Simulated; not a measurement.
# From the elastic tensor of LaO to moduli and sound speeds

All numbers below come from an electronic-structure code, DFT PBE, scalar-relativistic, plane waves, PAW. Cutoff 420 eV, 18×18×18 k-points (Γ-centred), Fermi-Dirac smearing of 0.15 eV. No spin polarisation.

Space group Fm-3m (No. 225), cubic, a = 5.166 Å. Around La lie 6 O at 2.58 Å; around O lie 6 La at 2.58 Å.

The cell was found from a structure generator's guess, not taken from experiment. In a metal, frequencies and elastic constants depend on the k mesh and the smearing, soft modes and shear constants most.

Relaxed-ion constants (GPa, on the Cartesian axes of the calculation):
C11 = 241.6, C12 = 65.1, C13 = 65.1, C22 = 241.6, C23 = 65.1, C33 = 241.6, C44 = 50.0, C55 = 50.0, C66 = 50.0 GPa; the others vanish.

Density 7.464 g/cm³; 2 atoms in 34.46 Å³.

With S = C⁻¹: B_V = (C11+C22+C33+2(C12+C13+C23))/9, G_V = (C11+C22+C33−C12−C13−C23+3(C44+C55+C66))/15, 1/B_R = S11+S22+S33+2(S12+S13+S23), 15/G_R = 4(S11+S22+S33−S12−S13−S23)+3(S44+S55+S66); Hill is their mean. Then v_l = √((B+4G/3)/ρ), v_t = √(G/ρ), v_m = [(2/v_t³+1/v_l³)/3]^(−1/3) and Θ = (ħ/k_B)·v_m·(6π²n/V)^(1/3) for n atoms in the volume V; E = 9BG/(3B+G), ν = (3B−2G)/(2(3B+G)) and A^U = 5G_V/G_R + B_V/B_R − 6.

* Bulk modulus, Voigt / Reuss / Hill: 123.9 / 123.9 / 123.9 GPa
* Shear modulus, Voigt / Reuss / Hill: 65.3 / 60.5 / 62.9 GPa
* Young's modulus: 161 GPa
* Poisson ratio: 0.283
* Pugh ratio B/G: 1.97 (over 1.75, the rule of thumb for ductile)
* Universal anisotropy index: 0.40
* Longitudinal and transverse sound speeds: 5277 and 2904 m/s
* Debye temperature from the mean sound speed: 373 K

The PBE elastic-constant run behind this (2 atoms in its input) needed 6 min of wall time on one thread of Intel Xeon at 2.5 GHz (Skylake/Cascade Lake), with a peak memory of 0.71 GiB. Launch command: `dft run input.yaml --threads 1 --pin off --max-ram 2560MiB --backend cpu --events-out ev --progress --plain --runs-dir out`. The host was shared, and the program was a development build.
